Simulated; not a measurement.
# All-electron runs on LaN

System: LaN in a typed cell, space group Fm-3m, 2 atoms, 18.72 Å³ an atom.

```
La N
1.0
     0.00000    2.65500    2.65500
     2.65500    0.00000    2.65500
     2.65500    2.65500    0.00000
La N
1 1
Direct
  0.00000 0.00000 0.00000
  0.50000 0.50000 0.50000
```

Method: PBE, scalar-relativistic, point nuclei, basis target 0.25 meV an atom; all-electron LAPW (development build of 0.2). Sampling: 8×8×8 Γ-centred k-points, Fermi–Dirac smearing of 0.1 eV. No spin polarisation. A denser mesh would move the values somewhat. Atoms are numbered as listed.

(1) What stress does this run give?

(2) The same cell and mesh with Dirac core shells (La 2p 3d 3p) and a basis target of 0.025 meV: how does the result move from the first run?

Answers

(1) 
All forces vanish by symmetry or stay under 0.004 eV/Å.

Stress tensor (GPa, compression positive), pressure -0.04 GPa:
```
-0.04  0.00  0.00
 0.00 -0.04  0.00
 0.00  0.00 -0.04
```

(2) The pressure goes from -0.04 to -0.03 GPa (+0.005).

Time and hardware: of two timed runs behind this (PBE single point; inputs of 2 atoms), the shorter took 7 s of wall time and the longer 15 s, on one thread (processor not recorded). The hosts were shared, so the times are rough.
